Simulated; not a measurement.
AlP:

```xyz
2
Lattice="0.0000 2.8213 2.8213 2.8213 0.0000 2.8213 2.8213 2.8213 0.0000" Properties=species:S:1:pos:R:3 pbc="T T T"
Al    2.8213    2.8213    2.8213
P     0.0000    0.0000    0.0000
```

The cell was built by a generator and needn't be a form met in nature.

- Program: an electronic-structure code
- Task: relaxation of cell and atoms
- Functional: BLYP
- Dispersion: D4
- Potentials or basis: built-in PAW
- Cutoff: 420 eV (not typed: the program's choice for these potentials)
- k mesh: 8 × 8 × 8
- Occupations: fermi-dirac, width 0.05 eV
- Spin: no spin polarisation

At the start: volume 22.46 Å³/atom.

Task: Where does the relaxation end?

Result: It ends after 6 steps and the volume is 15.87 Å³/atom (-29.3 %); space group Fm-3m (No. 225, to 0.05 Å).

The path:
```tsv
step	energy change (eV)	largest force (eV/Å)	volume (Å³)
1	0.0000	0.0000	44.91
2	-0.6001	0.0000	38.66
3	-0.9316	0.0000	33.01
4	-0.9446	0.0000	31.22
5	-0.9475	0.0000	31.75
6	-0.9467	0.0000	31.75
```

Final structure:
```xyz
2
Lattice="0.0000 2.5132 2.5132 2.5132 0.0000 2.5132 2.5132 2.5132 0.0000" Properties=species:S:1:pos:R:3 pbc="T T T"
Al    2.5132    2.5132    2.5132
P     0.0000    0.0000    0.0000
```

Caveat: the volume moved by over 15 %; the plane-wave basis is chosen anew once the cell has moved, so the energies of steps on either side of that aren't comparable; pairwise dispersion overbinds metals, which lowers pressure and volume; the PAW data sets come from PBE, with cores solved anew for the run's functional, which leaves a small shift of forces and pressure.

Time and hardware: the BLYP+D4 cell relaxation behind this (2 atoms in its input) took 3.2 s on 2 threads of Arm Neoverse V2, with a peak memory of 0.29 GiB. Launch command: `dft run input.yaml --threads 2 --pin off --max-ram 5632MiB --backend cpu --events-out ev --progress --plain --runs-dir out`. The host was shared with other jobs. The program was a development build.
